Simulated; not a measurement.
Theory: DFT PBE, scalar-relativistic, plane waves, PAW. All cells share a 420 eV cutoff and Γ-centred k meshes spaced at most about 0.3 Å⁻¹ (about 0.25 or finer for metals, 2π included). No spin polarisation.

Temperature and zero-point effects are left out.

Two forms of Ga2TeAs2 were relaxed alike.

A.

```xyz
5
Lattice="2.8116 -3.9755 0.0000 2.8116 3.9755 0.0000 0.0000 0.0000 5.5165" Properties=species:S:1:pos:R:3 pbc="T T T"
Ga    2.8116   -2.6832    0.0000
Ga    2.8116    2.6832    0.0000
Te    2.8116    0.0000    2.7583
As    2.8116    0.0000    0.0000
As    0.0000    0.0000    2.7583
```

B.

```xyz
5
Lattice="1.7254 -9.0767 0.0000 1.7254 9.0767 0.0000 0.0000 0.0000 3.8985" Properties=species:S:1:pos:R:3 pbc="T T T"
Ga    1.7254    1.9669    1.9492
Ga    1.7254   -1.9669    1.9492
Te    0.0000    0.0000    0.0000
As    1.7254   -5.3932    0.0000
As    1.7254    5.3932    0.0000
```

Question: Which is lower in energy, and by how much?

Answer: B is lower, by 104 meV/atom. A has space group Cmmm (No. 65), 24.7 Å³/atom and no gap on its mesh; B has space group Cmmm (No. 65), 24.4 Å³/atom and no gap. Counting As or Te atoms around Ga (for each partner element, those within 1.25 times its shortest distance or 1.15 times the sum of covalent radii, where it is the nearest in units of that sum or under 1.3; a plus sign parts groups by distance over the sum of covalent radii; the shortest distance is added where it exceeds 1.18 times the sum of covalent radii), A has Ga 1+4 and B has Ga 8 from 3.1 Å. B holds As–As chains (shortest 2.43 Å); in A the shortest As–As distance is 3.94 Å. Even the lower one lies +0.09 eV/atom against the reference forms of the elements (uncorrected), so neither is stable at this level. In A, Ga has 1 Ga at 2.58 Å, 1 As at 2.68 Å, 4 As at 3.05–3.09 Å and 2 Ga at 3.14 Å; Te is surrounded by 4 As at 2.76–2.81 Å; around As on its first site lie 2 Ga at 2.68 Å, 2 Te at 2.76 Å and 4 Ga at 3.09 Å; 1 more site not described. In B, Ga is surrounded by 4 As at 3.12 Å, 4 Te at 3.26 Å, 2 Ga at 3.45 Å, 3 Ga at 3.90–3.93 Å and 2 As at 3.94 Å; Te has 8 Ga at 3.26 Å, 2 Te at 3.45 Å, 2 As at 3.68 Å and 2 Te at 3.90 Å; around As lie 2 As at 2.43 Å, 4 Ga at 3.12 Å, 2 As at 3.45 Å, 1 Te at 3.68 Å, 2 As at 3.90 Å and 2 Ga at 3.94 Å. Both come from invented guesses.

Spin–orbit coupling, which can matter for Te, is left out. Cells relaxed within their symmetry can be saddle points.
